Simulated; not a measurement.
Method: DFT PBE, scalar-relativistic, plane waves, PAW. All cells share a 420 eV cutoff and Γ-centred k meshes spaced at most about 0.3 Å⁻¹ (about 0.25 or finer for metals, 2π included). No spin polarisation.

Temperature and zero-point effects are left out.

Question: Order these relaxed structures of HfTa₂N₄ by energy, lowest first, with the energy over the lowest of them.
A.

```
CELL_PARAMETERS angstrom
5.80712 -1.56354 0.00000
5.80712 1.56354 0.00000
-2.38873 0.00000 4.75108
ATOMIC_POSITIONS crystal
Hf 0.00000 0.00000 0.00000
Ta 0.27981 0.27981 0.27979
Ta 0.72019 0.72019 0.72021
N 0.86665 0.86665 0.54934
N 0.36067 0.36067 0.00107
N 0.13335 0.13335 0.45066
N 0.63933 0.63933 0.99893
```

B.

```
CELL_PARAMETERS angstrom
3.41132 0.00000 0.00000
-1.70566 2.95429 0.00000
0.00000 0.00000 8.96102
ATOMIC_POSITIONS crystal
Hf 0.00000 0.00000 0.71043
Ta 0.66667 0.33333 0.38459
Ta 0.33333 0.66667 0.04211
N 0.33333 0.66667 0.78024
N 0.33333 0.66667 0.26226
N 0.00000 0.00000 0.47776
N 0.00000 0.00000 0.01061
```

C.

```
CELL_PARAMETERS angstrom
3.10742 -4.26091 0.00000
3.10742 4.26091 0.00000
0.00000 0.00000 3.15108
ATOMIC_POSITIONS crystal
Hf 0.00000 0.00000 0.00000
Ta 0.00000 0.50000 0.50000
Ta 0.50000 0.00000 0.50000
N 0.23799 0.23799 0.50000
N 0.76201 0.76201 0.50000
N 0.74524 0.25476 0.00000
N 0.25476 0.74524 0.00000
```

Answer: A (0 meV/atom), C (20 meV/atom), B (55 meV/atom). Forms: A C2/m; C Cmmm; B P3m1. Counting N atoms around Hf and Ta (those within 1.25 times the shortest such distance or 1.15 times the sum of covalent radii; a plus sign parts nearer from farther groups; a slash parts the counts of unlike sites): A has Hf 6, Ta 6; C has Hf 6, Ta 6; B has Hf 4+1, Ta 4+1/6. All come from invented guesses. The lowest form computed isn't among them: it has the spinel type, space group Fd-3m (No. 227), 12.6 Å³/atom and lies 11 meV/atom below the best shown.

The k mesh leaves some 4 meV/atom of noise in the energy of each metallic cell. Spin–orbit coupling, which can matter for Hf and Ta, is left out. Cells relaxed within their symmetry can be saddle points. Some structure types and database cells were kept out of the candidates from the start, so a known form may be missing.
